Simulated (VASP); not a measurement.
Wanted: the native input for a VASP 6.6.1 run.

```
Task                   : single point
Functional             : PBEsol
Potentials or basis    : VASP PAW PBE potentials, release 64 (Mg)
Cutoff                 : 520 eV
k mesh                 : 13 × 13 × 13
Occupations            : fermi-dirac, width 0.05 eV
Spin                   : no spin polarisation
Dipole correction      : no
Further INCAR settings : ALGO = Fast; EDIFF = 1e-07; NBANDS = 7
```

The structure of Mg lies in POSCAR:

```
Mg
1.0
   -1.7918605652      1.7918605652      1.7918605652
    1.7918605652     -1.7918605652      1.7918605652
    1.7918605652      1.7918605652     -1.7918605652
Mg
1
Direct
    0.0000000000      0.0000000000      0.0000000000
```

This isn't the form of Mg at room conditions, which is hcp.

These files were run (other wordings do the same):

INCAR

```
ALGO = Fast ; EDIFF = 1E-7
ENCUT = 520 ; GGA = PS
ISIF = 2 ; ISMEAR = -1
LASPH = T ; LCHARG = F
LREAL = F ; LWAVE = F
NBANDS = 7 ; NELM = 100
PREC = Accurate ; SIGMA = 0.05
```

KPOINTS

```
k-points
0
Gamma
  13 13 13
```

Potentials or basis: VASP PAW PBE potentials, release 64 (Mg).

Run with:

```sh
$ cat potpaw_PBE.64/Mg/POTCAR > POTCAR
$ mpirun -np 1 vasp_std > vasp.out
```

It gave:

The pressure is -0.7 GPa and the band gap on the k mesh is none (metal or under the smearing width).

Caveat: the PAW data sets were made with another functional, which shifts forces and pressure a little.

Run time: 6.4 s on 1 thread of AMD EPYC 9R45 (Zen 5), on a shared host, peak memory 0.11 GiB.
